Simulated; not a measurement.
Crystal: TiSe.

```
CELL_PARAMETERS angstrom
0.00000 3.10300 3.10300
3.10300 0.00000 3.10300
3.10300 3.10300 0.00000
ATOMIC_POSITIONS crystal
Ti 0.00000 0.00000 0.00000
Se 0.25000 0.25000 0.25000
```

The cell comes from a database or a generator and needn't be the stable form of this composition.

Base run:

```yaml
Program: an electronic-structure code
Functional: r2SCAN
Potentials_or_basis: built-in PAW
Cutoff: 500 eV
Density_cutoff: 2000 eV
k_mesh: 8 × 8 × 8
Occupations: fermi-dirac, width 0.05 eV
Spin: no spin polarisation
Hubbard_terms: Ti d U = 3 eV
```

Its results: band gap on the k mesh none (metal or under the smearing width); pressure -8.8 GPa.

After a change of settings the same cell gave: band gap on the k mesh none (metal or under the smearing width); pressure -8.0 GPa. Which change was it?
A. hubbard terms from Ti d U = 3 eV to Ti d U = 4 eV
B. hubbard terms from Ti d U = 3 eV to Ti d U = 8 eV
C. functional from r2SCAN to PBE; cutoff from 500 eV to 420 eV; density cutoff from 2000 eV to 1680 eV; hubbard terms from Ti d U = 3 eV to none; hubbard projectors from ortho-atomic (the default) to none
D. hubbard terms from Ti d U = 3 eV to none; hubbard projectors from ortho-atomic (the default) to none

A.

Caveats: U without spin polarisation on a metal has little footing; the PAW data sets come from PBE, with cores solved anew for the run's functional, which leaves a small shift of forces and pressure; the density of states is complete only up to the lowest level of the last band computed.

Not every run made on this cell is shown here.

Time and hardware: 9 timed runs behind this (inputs of 2 atoms) needed 1.7 to 18 s of wall time each (median 17 s), on 1 to 2 threads of Arm Neoverse V1 or Intel Xeon at 2.3 GHz. Among them: PBE single point, 1.7 s on one thread. Launch command of the longest: `dft run input.yaml --threads 2 --pin off --max-ram 5632MiB --backend cpu --events-out ev --progress --plain --runs-dir out`. The hosts were shared, so the times are rough. The program was a development build.
